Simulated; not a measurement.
The calculation used DFT PBE, scalar-relativistic, plane waves, PAW. All cells share a 420 eV cutoff and Γ-centred k meshes spaced about 0.3 Å⁻¹ or finer (0.25 for metals, 2π included). No spin polarisation.

All energies are static (0 K, no zero-point motion).

Two forms of Si₃Ge₂ were relaxed alike.

A.

```
Si Ge
1.0
    -1.97057    1.97057   13.94090
     1.97057   -1.97057   13.94090
     1.97057    1.97057  -13.94090
Si Ge
6 4
Direct
  0.79823 0.79823 0.00000
  0.75000 0.25000 0.50000
  0.20177 0.20177 0.00000
  0.00000 0.00000 0.00000
  0.95177 0.45177 0.50000
  0.54823 0.04823 0.50000
  0.34853 0.84853 0.50000
  0.40147 0.40147 0.00000
  0.59853 0.59853 0.00000
  0.15147 0.65147 0.50000
```

B.

```
Si Ge
1.0
    -1.96992    1.96992   13.93097
     1.96992   -1.96992   13.93097
     1.96992    1.96992  -13.93097
Si Ge
6 4
Direct
  0.35103 0.85103 0.50000
  0.75000 0.25000 0.50000
  0.00000 0.00000 0.00000
  0.39897 0.39897 0.00000
  0.60103 0.60103 0.00000
  0.14897 0.64897 0.50000
  0.80037 0.80037 0.00000
  0.19963 0.19963 0.00000
  0.94963 0.44963 0.50000
  0.55037 0.05037 0.50000
```

Question: Which placement of the atoms is lower in energy, and by how much?

Answer: A is lower, by 4 meV/atom. The two share one framework of sites and differ in which element sits where. A has Si and Ge ordered on diamond sites, space group I4_1/amd (No. 141), 21.7 Å³/atom and a gap of 0.51 eV on its mesh; B has Si and Ge ordered on diamond sites, space group I4_1/amd (No. 141), 21.6 Å³/atom and a gap of 0.44 eV. Counting Ge atoms around Si (those within 1.25 times the shortest such distance or 1.15 times the sum of covalent radii; a plus sign parts nearer from farther groups; the shortest distance is added where it is long for a bond; a slash parts the counts of unlike sites), A has Si 2/8+4 from 3.9 Å and B has Si 2/4. In A, Si on a site of symmetry 2mm is surrounded by 2 Si at 2.39 Å and 2 Ge at 2.42 Å; around Si on a site of symmetry -4m2 lie 4 Si at 2.39 Å; Ge has 2 Si at 2.42 Å and 2 Ge at 2.46 Å. In B, Si on a site of symmetry 2mm is surrounded by 2 Si at 2.38 Å and 2 Ge at 2.42 Å; Si on a site of symmetry -4m2 is surrounded by 4 Ge at 2.42 Å; around Ge lie 4 Si at 2.42 Å. Both come from trial cells of a structure search.

Kohn–Sham gaps at this level usually fall short of measured ones. With atoms moved at random, A came back. B had no clear such test and can be a saddle point.

Of two of the runs behind this (PBE cell relaxation; inputs of 10 atoms), the shorter took 7.8 min of wall time and the longer 7.9 min, on one thread of Arm Neoverse V2. Launch command: `dft run input.yaml --threads 1 --pin off --max-ram 2560MiB --backend cpu --events-out ev --progress --plain --runs-dir out`. The hosts were shared with other jobs. The program was a development build.
